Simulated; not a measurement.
Structure: a free-standing honeycomb monolayer of LaBi, at its r2SCAN minimum. In-plane lattice: a = 5.394 Å, b = 5.394 Å, γ = 120.0°; thickness between the outer nuclei 0.00 Å. Around La lie 3 Bi at 3.11 Å; around Bi lie 3 La at 3.11 Å.

```yaml
crystal:
  lattice:
    - [5.39406, 0.00000, 0.00000]
    - [-2.69703, 4.67139, 0.00000]
    - [0.00000, 0.00000, 24.60000]
  atoms:
    - { symbol: La, position: [0.33333, 0.66667, 0.33326] }
    - { symbol: Bi, position: [0.66667, 0.33333, 0.33340] }
```
The sheet repeats along a and b alone.

3 runs of a PAW code on this cell differ in the functional (and in the settings that go with it). Levels are in eV from each run's valence top; v1 is the last filled band, c1 the first empty one.

Run A, mean stress +0.1 N/m (compression positive):
```
point     v2     v1    c1    c2
    Γ  -0.98  -0.16  1.26  1.72
    M  -0.46   0.00  1.67  1.70
    K  -0.45  -0.02  1.57  1.58
```

Run B, mean stress -0.1 N/m (compression positive):
```
point     v2     v1    c1    c2
    Γ  -1.08  -0.12  2.14  2.98
    M  -0.43   0.00  2.67  2.78
    K  -0.43  -0.03  2.26  2.32
```

Run C, mean stress -0.2 N/m (compression positive):
```
point     v2     v1    c1    c2
    Γ  -1.11  -0.05  1.93  2.83
    M  -0.38   0.00  2.54  2.62
    K  -0.38  -0.05  2.09  2.15
```

Q: Match the runs to PBE, r2SCANh, HSE06.

A: A is PBE, B is r2SCANh, C is HSE06. In order of the gap: PBE 1.26, HSE06 1.93, r2SCANh 2.14 eV.

Spin-unpolarised throughout. Whether this structure exists isn't addressed.

Spin-orbit coupling is left out; in compounds of Pb, Bi, Tl or Hg it can lower a gap by up to about 1 eV, split its edges or invert the bands.

The stress of a hybrid is loosely converged in these runs.

Wall-clock times with 2 atoms in the input: PBE band structure, 7.6 s on 2 threads; r2SCAN relaxation, 21 s on one NVIDIA H100 GPU, with 2 threads; PBE relaxation, 46 s on one NVIDIA H100 GPU, with 2 threads; HSE06 single point, 1.8 min on one NVIDIA H100 GPU, with 2 threads; r2SCANh single point, 1.9 min on one NVIDIA H100 GPU, with 2 threads. They ran on 2 threads of AMD EPYC 7R13 (Zen 3), plus one NVIDIA H100 GPU for 4 of the runs. This isn't a like-for-like benchmark. The hosts were shared with other jobs. The program was a development build.
